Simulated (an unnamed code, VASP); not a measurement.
**AlSi2: VASP beside the unnamed code**

One calculation is typed for both programs; each brings its own data sets. How far apart do they land? The cell is generated by rule, not measured, and may not be a known phase. The cell is taken from a series of runs on this material, whose earlier steps may have relaxed, scaled, displaced or heated it; both programs get it as it stands.

Program: the unnamed code. Level of theory: plane waves, with VASP 6.6.1 beside it; RPBE. Results are calculated unless marked as measured.

The structure was built from a prototype and need not be the compound's stable phase.

**1. Set-up**

It takes space group Imma (No. 74, orthorhombic). Conventional cell: a = 4.464 Å, b = 5.358 Å, c = 7.731 Å, α = 90.00°, β = 90.00°, γ = 90.00°. Nearest to Al lie 2 Al at 2.68 Å and 12 Si at 2.85 to 2.96 Å. Si has 5 Si at 2.58 to 2.74 Å and 6 Al at 2.85 to 2.96 Å nearest. Farther neighbours are not listed.

**2. The unnamed code: single point, RPBE, pair 1**

The unnamed code runs on its default PAW (the set named soft_2) files.

With cell and atoms fixed, the geometry can't cause a difference; cores, projectors, grids and the points listed under the comparison can.

input.yaml

```yaml
crystal:
  lattice:
    - [-4.4636803247, 0.0, 0.0]
    - [-2.2318401624, -3.8656605556, -2.6789809024]
    - [-2.2318401624, -3.8656605556, 2.6789809024]
  atoms:
    - { symbol: Al, position: [-0.01034752, 0.01034752, 0.01034752] }
    - { symbol: Al, position: [0.01034752, 0.48965248, 0.48965248] }
    - { symbol: Si, position: [0.3333333333, 0.911065145, 0.4222681883] }
    - { symbol: Si, position: [0.3333333333, 0.4222681883, 0.911065145] }
    - { symbol: Si, position: [0.6666666667, 0.0777318117, 0.588934855] }
    - { symbol: Si, position: [0.6666666667, 0.588934855, 0.0777318117] }
kpoints:
  mp_grid: { grid: [8, 8, 8] }
hamiltonian:
  xc: rpbe
scf:
  occupations: { method: methfessel_paxton, width: 0.15 }
output:
  forces: true
  stress: true
  eigenvalues: true
```

Launch:

```
$ dft run input.yaml --threads 4 --pin off --max-ram 7168MiB --backend cpu --events-out ev --progress --plain --runs-dir out
```

Numbers of over 12 decimals in the logs are rounded to 6 here.

The log of the run:

```text
Engine: dft, aarch64-unknown-linux-gnu
Pseudopotentials: kind: paw
Pseudopotential: Al, paw, valence charge 3, recommended cutoff 420 eV (normal), Al.paw
Pseudopotential: Si, paw, valence charge 4, recommended cutoff 420 eV (normal), Si.paw
Functional definition: RPBE
  parameter kappa = 0.804
  parameter beta = 0.066725
  exchange = rpbe_x(kappa = kappa, mu = beta*pi^2/3)
  correlation = pbe_c(beta = beta)
Crystal: 6 atoms, lattice volume = 92.452 Å³
Basis set: ecut = 420 eV, 1823 PW (Γ), exchange–correlation on 60×72×72 points (8 copies of the dense FFT grid, shifted against one another)
Bands: 17, of which v1, the nominal top of the filled ones, is band 11 counted from 1 (10 counted from 0)
Symmetry: 8 space group operations
Space group: Imma (ITA 74), of the structure as read, at distance tolerance 4.5e-5 Å
k-points: 95 of 512
Non-local potential: Al, projectors of the file, l = 0: 2, l = 1: 2, l = 2: 1
Non-local potential: Si, projectors of the file, l = 0: 2, l = 1: 2, l = 2: 2
PAW form: soft (Blöchl's): semilocal exchange-correlation on the pseudo side does not see the compensation charge
PAW frozen core: Al, regenerated for the run's functional, and the local potential with it (the file was generated under x = pbe(κ = 0.804, μ = 0.219515), c = pbe(β = 0.066725))
PAW frozen core: Si, regenerated for the run's functional, and the local potential with it (the file was generated under x = pbe(κ = 0.804, μ = 0.219515), c = pbe(β = 0.066725))
PAW one-centre angular grid: Al, 110 points (default); XC on 64 Gauss nodes
PAW one-centre angular grid: Si, 110 points (default); XC on 64 Gauss nodes
Initial density: superposition of atomic densities (neutral atoms: chi_scale 0, normalization atom), corrected by the library's trained network
Initial wavefunctions: pseudopotential atomic-orbital guess
Functional: x = rpbe, c = pbe(β = 0.066725)
SCF iter   1: F=—  HF=-3634.734834 eV  |F-HF|=—  |Δ(HF+E_count)|=         —  Δρ=3.13e-3  dr2=9.56e-3  ethr=1.77e-3  ⟨swp⟩=7.2  Hψ=10440  notcnv=0
preconditioner: auto → Kerker (q_TF=auto, 2.148 Å⁻¹)  [metal: Δε(μ)=0.038 eV  Ē_g=7.602 eV  σ=0.150 eV  W_gap=0.21  n_scr=14 (ndim 8)  ℏωp=18.1 eV  f_vac=0.000  D(μ)=2.41/eV (n_scr^D=14)]
SCF iter   2: F=—  HF=-3634.734112 eV  |F-HF|=—  |Δ(HF+E_count)|=   7.21e-4  S|Δr|=    0.00e0  Δρ=1.92e-3  dr2=3.59e-3  ethr=4.35e-5  ⟨swp⟩=1.1  Hψ=2425  notcnv=0  defer=1
SCF iter   3: F=—  HF=-3634.733387 eV  |F-HF|=—  |Δ(HF+E_count)|=   7.25e-4  S|Δr|=    0.00e0  Δρ=1.49e-4  dr2=2.25e-5  ethr=1.63e-5  ⟨swp⟩=2.4  Hψ=2570  notcnv=0  defer=1
SCF iter   4: F=—  HF=-3634.733381 eV  |F-HF|=—  |Δ(HF+E_count)|=   5.82e-6  S|Δr|=    0.00e0  Δρ=3.72e-5  dr2=1.06e-6  ethr=1.02e-7  ⟨swp⟩=2.2  Hψ=2606  notcnv=0  defer=1
SCF iter   5: F=-3634.733381 eV  HF=-3634.733381 eV  |F-HF|=1.22e-8  |Δ(HF+E_count)|=   2.62e-7  S|Δr|=    0.00e0  Δρ=7.46e-6  dr2=4.44e-8  ethr=4.55e-10  ⟨swp⟩=7.1  Hψ=8226  notcnv=0
SCF 1 converged in 5 iterations: F = -3634.733381 eV  dr2 = 4.44e-8
  greatest PAW one-centre occupation: 0.657 electrons in one spin orbital (limit 2), on the Si atom at site 5 (counted from 0), in its partial waves of l = 0
SCF converged after 5 iterations
Stability not checked: this state was not tested for a lower state beside it, because cold or Methfessel-Paxton smearing, or corrected tetrahedra, fill the levels in a way that the test cannot read (fill_not_monotonic; see scf.lower_state_search)
Free energy (F): -3634.733381 eV
Harris-Foulkes:  -3634.733381 eV  (|F-HF|=1.22e-8)
Internal energy: -3634.731137 eV  (E = F + TS)
E sigma→0 (E₀):  -3634.732820 eV
Entropy (-TS):   -0.002244 eV (-0.374 meV/atom)
Fermi energy:    9.558540 eV
--- Per-component energies (eV) ---
  E_band       = 94.185280
  E_kinetic    = 207.585490
  E_local      = 11.234962  (includes V_loc(G=0)·N_el)
  E_nonlocal   = 118.928697
  E_hartree    = 8.663201
  E_xc         = -302.988649
  E_vxc        = -247.307819  (∫ρ·V_xc dr)
  E_paw        = -3000.756673  (= ΣΔE_a)
  E_vpaw       = -13.583011  (= ΣTr[D̂ρ^β])
  E_aug_tail   = 0.000024  (compensation charges beyond the density's cutoff)
  E_ewald      = -677.267733
  E_core_change = -0.130455  (= ΣΔE_core)
  E_smearing   = -0.002244  (= −TS)
  E_closure    = 0.000000  (closes the sum)
  Σ components = -3634.733381   (vs F -3634.733381, Δ=0.00e0)
--- Forces (eV/Å), atoms counted from 1 ---
  atom   1  Al    -0.00000000    -0.01534099     0.00000000
  atom   2  Al     0.00000000     0.01534099     0.00000000
  atom   3  Si     0.00000000     0.02341037     0.00807546
  atom   4  Si     0.00000000     0.02341037    -0.00807546
  atom   5  Si    -0.00000000    -0.02341037     0.00807546
  atom   6  Si    -0.00000000    -0.02341037    -0.00807546
  max |Σ_I F_I| component: 2.60e-18 eV/Å
--- Stress (GPa, compression-positive) ---
       -0.538189       0.000000       0.000000
        0.000000       0.433485       0.000000
        0.000000       0.000000       0.555743
  P = ⅓ Tr σ = 0.1503 GPa (1.503 kbar)
--- Band table (eV; the first three rows and the last of 95) ---
  k-point 0: bands = [... 7 lower, 5.4172, 6.5359, 6.5432, 7.1564, 7.1901, 8.0919, 9.2991, 10.0177, ... 2 higher]
  k-point 1: bands = [... 7 lower, 5.9873, 6.4681, 6.8265, 6.8950, 7.5037, 7.9128, 10.1118, 10.5529, ... 2 higher]
  k-point 2: bands = [... 7 lower, 6.2238, 6.5940, 7.2769, 7.6957, 7.9268, 9.1849, 11.4318, 11.4961, ... 2 higher]
  k-point 94: bands = [... 7 lower, 4.9644, 9.2189, 9.2189, 10.2008, 10.2008, 13.3174, 13.3174, 13.6692, ... 2 higher]
```

Elapsed: 2.5 s, on 4 threads of Arm Neoverse V1, shared host.

In the SCF lines HF is the Harris–Foulkes energy and dr2 the Hartree energy of the density residual, in eV; the loop may stop once dr2 is under the threshold and the program's other checks hold. Hψ counts applications of the Hamiltonian.

The run ends at a pressure of 0.15 GPa, with forces up to 0.025 eV/Å.

**3. VASP: single point, RPBE, pair 1**

The same cell, functional, mesh and smearing now go to VASP, with its own data sets.

Lines of VASP's logs that name or quote its potential files are left out.

INCAR

```
SYSTEM = AlSi2
PREC = Accurate
ENCUT = 500
EDIFF = 1E-06
NELM = 120
ISMEAR = 1
SIGMA = 0.15
LREAL = .FALSE.
ALGO = Normal
GGA = RP
NBANDS = 17
LORBIT = 11
LWAVE = .FALSE.
LCHARG = .FALSE.
ISIF = 2
LASPH = .TRUE.
GGA_COMPAT = .FALSE.
KPAR = 2
```

POSCAR

```
AlSi2
1.0
   -4.4636803247      0.0000000000      0.0000000000
   -2.2318401624     -3.8656605556     -2.6789809024
   -2.2318401624     -3.8656605556      2.6789809024
Al Si
2 4
Direct
    0.9896524800      0.0103475200      0.0103475200
    0.0103475200      0.4896524800      0.4896524800
    0.3333333333      0.9110651450      0.4222681883
    0.3333333333      0.4222681883      0.9110651450
    0.6666666666      0.0777318117      0.5889348550
    0.6666666666      0.5889348550      0.0777318117
```

KPOINTS

```
Automatic mesh
0
Gamma
8 8 8
0 0 0
```

The projector-augmented-wave data sets are Al and Si (PBE family, release 64).

Launch:

```
$ mpirun -np 2 vasp_std
```

The log of the run:

```text
[banner, memory and clock lines left out]
running    2 mpi-ranks, on    1 nodes
 distrk:  each k-point on    1 cores,    2 groups
 distr:  one band on    1 cores,    1 groups

 POSCAR found type information on POSCAR AlSi
 POSCAR found :  2 types and       6 ions
|                                                                             |
|               ----> ADVICE to this user running VASP <----                  |
|                                                                             |
|     You enforced a specific xc type in the INCAR file but a different       |
|     [... a line on the potential file left out ...]
|     I HOPE YOU KNOW WHAT YOU ARE DOING!                                     |
|                                                                             |

 LDA part: xc-table for (Slater+PW92), standard interpolation
 POSCAR, INCAR and KPOINTS ok, starting setup
 FFT: planning ... GRIDC
 FFT: planning ... GRID_SOFT
 FFT: planning ... GRID
 WAVECAR not read
 entering main loop
       N       E                     dE             d eps       ncg     rms          rms(c)
DAV:   1     0.366930122795E+02    0.36693E+02   -0.82317E+03  3230   0.102E+03
DAV:   2    -0.239015159256E+02   -0.60595E+02   -0.58800E+02  4288   0.144E+02
DAV:   3    -0.260784394062E+02   -0.21769E+01   -0.21556E+01  4197   0.250E+01
DAV:   4    -0.260944025592E+02   -0.15963E-01   -0.15943E-01  4051   0.263E+00
DAV:   5    -0.260945217085E+02   -0.11915E-03   -0.11912E-03  4293   0.224E-01    0.715E+00
DAV:   6    -0.259656658976E+02    0.12886E+00   -0.93372E-02  3757   0.141E+00    0.398E+00
DAV:   7    -0.259060746073E+02    0.59591E-01   -0.79401E-02  3848   0.139E+00    0.346E-01
DAV:   8    -0.259036851756E+02    0.23894E-02   -0.67973E-03  3935   0.426E-01    0.205E-01
DAV:   9    -0.259034920249E+02    0.19315E-03   -0.48676E-04  3959   0.128E-01    0.142E-01
DAV:  10    -0.259034873521E+02    0.46728E-05   -0.31671E-05  4253   0.323E-02    0.139E-02
DAV:  11    -0.259034853652E+02    0.19869E-05   -0.73554E-06  4054   0.134E-02    0.927E-03
DAV:  12    -0.259034852758E+02    0.89402E-07   -0.91309E-07  2103   0.528E-03
   1 F= -.25903485E+02 E0= -.25902743E+02  d E =-.222704E-02
```

From OUTCAR (step 3):

```text
ion  position               nearest neighbor table
   1  0.990  0.010  0.010-   2 2.68   2 2.68   6 2.85   5 2.85   3 2.88   4 2.88   3 2.88   4 2.88
                             5 2.93   6 2.93   5 2.93   6 2.93   3 2.96   4 2.96
   2  0.010  0.490  0.490-   1 2.68   1 2.68   4 2.85   3 2.85   5 2.88   6 2.88   5 2.88   6 2.88
                             3 2.93   4 2.93   3 2.93   4 2.93   5 2.96   6 2.96
   3  0.333  0.911  0.422-   5 2.58   5 2.58   6 2.58   4 2.62   4 2.74   2 2.85   1 2.88   1 2.88
                             2 2.93   2 2.93   1 2.96
   4  0.333  0.422  0.911-   6 2.58   6 2.58   5 2.58   3 2.62   3 2.74   2 2.85   1 2.88   1 2.88
                             2 2.93   2 2.93   1 2.96
   5  0.667  0.078  0.589-   3 2.58   3 2.58   4 2.58   6 2.62   6 2.74   1 2.85   2 2.88   2 2.88
                             1 2.93   1 2.93   2 2.96
   6  0.667  0.589  0.078-   4 2.58   4 2.58   3 2.58   5 2.62   5 2.74   1 2.85   2 2.88   2 2.88
                             1 2.93   1 2.93   2 2.96

  LATTYP: Found a body centered orthorhombic cell.
 ALAT       =     4.4636803247
 B/A-ratio  =     1.2003462199
 C/A-ratio  =     1.7320508076

 Subroutine GETGRP returns: Found  8 space group operations
 (whereof  4 operations were pure point group operations)

The static configuration has the point symmetry C_2v.
 The point group associated with its full space group is D_2h.

 Found     95 irreducible k-points:

   k-points           NKPTS =     95   k-points in BZ     NKDIM =     95   number of bands    NBANDS=     17

   dimension x,y,z NGX =    36 NGY =   40 NGZ =   40
   dimension x,y,z NGXF=    72 NGYF=   80 NGZF=   80

   ENCUT  =  500.0 eV  36.75 Ry    6.06 a.u.   8.14  9.49  9.49*2*pi/ulx,y,z

   NELECT =      22.0000    total number of electrons

 k-points in reciprocal lattice and weights: Automatic mesh
   0.00000000  0.00000000  0.00000000       0.002
   0.12500000  0.00000000  0.00000000       0.008
   0.25000000  0.00000000  0.00000000       0.008
   0.37500000 -0.00000000 -0.00000000       0.008
   0.50000000  0.00000000  0.00000000       0.004
   0.00000000  0.12500000  0.00000000       0.008
   0.12500000  0.12500000  0.00000000       0.008
   0.25000000  0.12500000  0.00000000       0.016
   0.37500000  0.12500000  0.00000000       0.016
[...]
0.00000000 -0.37500000  0.37500000       0.004
   0.00000000  0.50000000  0.50000000       0.002

 average (electrostatic) potential at core
       1 -71.9894       2 -71.9894       3 -80.8630       4 -80.8630       5 -80.8630
       6 -80.8630

 E-fermi :   9.2201

 k-point     1 :       0.0000    0.0000    0.0000
  band No.  band energies     occupation
    ...
     10       6.2061      2.00000
     11       6.8248      2.00000
     12       6.8514      2.00000
     13       7.7516      2.00000
     14       8.9625      2.03562
     15       9.6737     -0.00016
     16      14.5928      0.00000
     17      15.4079      0.00000

 k-point     2 :       0.1250    0.0000    0.0000
  band No.  band energies     occupation
    ...
     10       6.6476      2.00000
     11       7.0640      2.00000
     12       7.8476      2.00000
     13       8.5672      2.00000
     14       9.1450      1.74076
     15      11.1062     -0.00000
     16      13.5851      0.00000
     17      14.7141      0.00000

 k-point     3 :       0.2500    0.0000    0.0000
  band No.  band energies     occupation
    ...
      8       4.8520      2.00000
      9       5.3856      2.00000
     10       7.1530      2.00000
     11       8.2963      2.00000
     12       8.5838      2.00000
     13      10.7443     -0.00000
     14      11.0712     -0.00000
     15      11.7610     -0.00000
     16      12.5707      0.00000
     17      13.9260      0.00000

  Total       -0.5147967      0.0481371      0.1379035      0.0000000      0.0000000      0.0000000
  in kB       -8.9213362      0.8342075      2.3898432      0.0000000      0.0000000      0.0000000
  external PRESSURE =      -1.8990952 kB  Pullay stress =       0.0000000 kB

  energy-cutoff  :      500.00
  volume of cell :       92.45
      direct lattice vectors                 reciprocal lattice vectors
    -4.463680325  0.000000000  0.000000000    -0.224030380  0.129344000  0.000000000
    -2.231840162 -3.865660556 -2.678980902     0.000000000 -0.129344000 -0.186638135
    -2.231840162 -3.865660556  2.678980902     0.000000000 -0.129344000  0.186638135

 POSITION                                       TOTAL-FORCE (eV/Angst)
 -----------------------------------------------------------------------------------
     -4.46368     -0.08000      0.00000        -0.000000     -0.017026      0.000000
     -2.23184     -3.78566      0.00000         0.000000      0.017026      0.000000
     -4.46368     -5.15421     -1.30948         0.000000      0.023365      0.009183
     -4.46368     -5.15421      1.30948         0.000000      0.023365     -0.009183
     -4.46368     -2.57711      1.36950        -0.000000     -0.023365      0.009183
     -4.46368     -2.57711     -1.36950        -0.000000     -0.023365     -0.009183
 -----------------------------------------------------------------------------------
    total drift:                               -0.000000      0.000000      0.000000

  FREE ENERGIE OF THE ION-ELECTRON SYSTEM (eV)
  ---------------------------------------------------
  free  energy   TOTEN  =       -25.9034852758 eV

  energy  without entropy=      -25.9012582333  energy(sigma->0) =      -25.90274293

 total charge
# of ion       s       p       d       tot
------------------------------------------
    1        0.462   0.283   0.000   0.746
    2        0.462   0.283   0.000   0.746
    3        0.805   0.763   0.000   1.567
    4        0.805   0.763   0.000   1.567
    5        0.805   0.763   0.000   1.567
    6        0.805   0.763   0.000   1.567
--------------------------------------------------
tot          4.143   3.617   0.000   7.761

[... 3 further parts left out ...]
```

The run ends at a pressure of -0.19 GPa, with forces up to 0.025 eV/Å.

**4. Side by side**

Known differences besides the potentials themselves: the cutoff is 420 eV in the unnamed code and 500 eV in VASP; the unnamed code makes its cores anew for this functional, VASP keeps those of its PBE data sets. Total energies have different zeros and are not compared.

The two programs side by side:

| quantity | unnamed code | VASP | difference |
| --- | --- | --- | --- |
| pressure (GPa) | 0.15 | -0.19 | +0.34 |

**5. The unnamed code: single point, RPBE, pair 2**

With cell and atoms fixed, the geometry can't cause a difference; cores, projectors, grids and the points listed under the comparison can.

The cell is taken from a series of runs on this material, whose earlier steps may have relaxed, scaled, displaced or heated it; both programs get it as it stands.

input.yaml, the sections that differ from step 2:

```yaml
crystal:
  lattice:
    - [-4.4636803247, 0.0, 0.0]
    - [-2.2318401624, -3.8656605556, -2.6789809024]
    - [-2.2318401624, -3.8656605556, 2.6789809024]
  atoms:
    - { symbol: Al, position: [-0.0284556801, 0.0284556801, 0.0284556801] }
    - { symbol: Al, position: [0.0284556801, 0.4715443199, 0.4715443199] }
    - { symbol: Si, position: [0.3333333333, 0.9012624821, 0.4320708512] }
    - { symbol: Si, position: [0.3333333333, 0.4320708512, 0.9012624821] }
    - { symbol: Si, position: [0.6666666667, 0.0679291488, 0.5987375179] }
    - { symbol: Si, position: [0.6666666667, 0.5987375179, 0.0679291488] }
# kpoints, hamiltonian, scf, output: as in step 2
```

Launch:

```
$ dft run input.yaml --threads 4 --pin off --max-ram 7168MiB --backend cpu --events-out ev --progress --plain --runs-dir out
```

The log of the run:

```text
[...]
Crystal: 6 atoms, lattice volume = 92.452 Å³
Basis set: ecut = 420 eV, 1823 PW (Γ), exchange–correlation on 60×72×72 points (8 copies of the dense FFT grid, shifted against one another)
Bands: 17, of which v1, the nominal top of the filled ones, is band 11 counted from 1 (10 counted from 0)
Symmetry: 8 space group operations
[...]
k-points: 95 of 512
[...]
k-point 0: bands = [... 7 lower, 5.3959, 6.5514, 6.6017, 7.1604, 7.2465, 8.1026, 9.2929, 9.9841, ... 2 higher]
  k-point 1: bands = [... 7 lower, 6.0558, 6.5167, 6.8243, 6.9384, 7.5125, 7.9478, 10.1069, 10.5248, ... 2 higher]
  k-point 2: bands = [... 7 lower, 6.2183, 6.5747, 7.3110, 7.7225, 7.9214, 9.2067, 11.4323, 11.4909, ... 2 higher]
  k-point 94: bands = [... 7 lower, 4.9829, 9.0811, 9.0811, 10.2680, 10.2680, 13.3055, 13.3055, 13.5549, ... 2 higher]
[key lines of the parts left out:]
SCF converged after 5 iterations
Free energy (F): -3634.734437 eV
Fermi energy:    9.558232 eV
P = ⅓ Tr σ = 0.7934 GPa (7.934 kbar)
```

Run time: 2.5 s. Hardware: 4 threads of Arm Neoverse V1, shared host.

The run ends at a pressure of 0.79 GPa, with forces up to 0.14 eV/Å.

(Continued in part 2 of 2.)

[Lines on the potential files, build, host, timing and source positions are cut from VASP's logs without a mark.]

[Logs are printed without paths, hosts, clocks, repeated set-up lines and the standing remarks that a program may print on its own settings, such as how far it seeks lower states.]

[Hosts, paths, dates, database ids (printed as entryN), source tags and the programs' standing remarks are cut or masked in the printed files.]

[VASP runs that did not converge can be left out without a line of their own.]
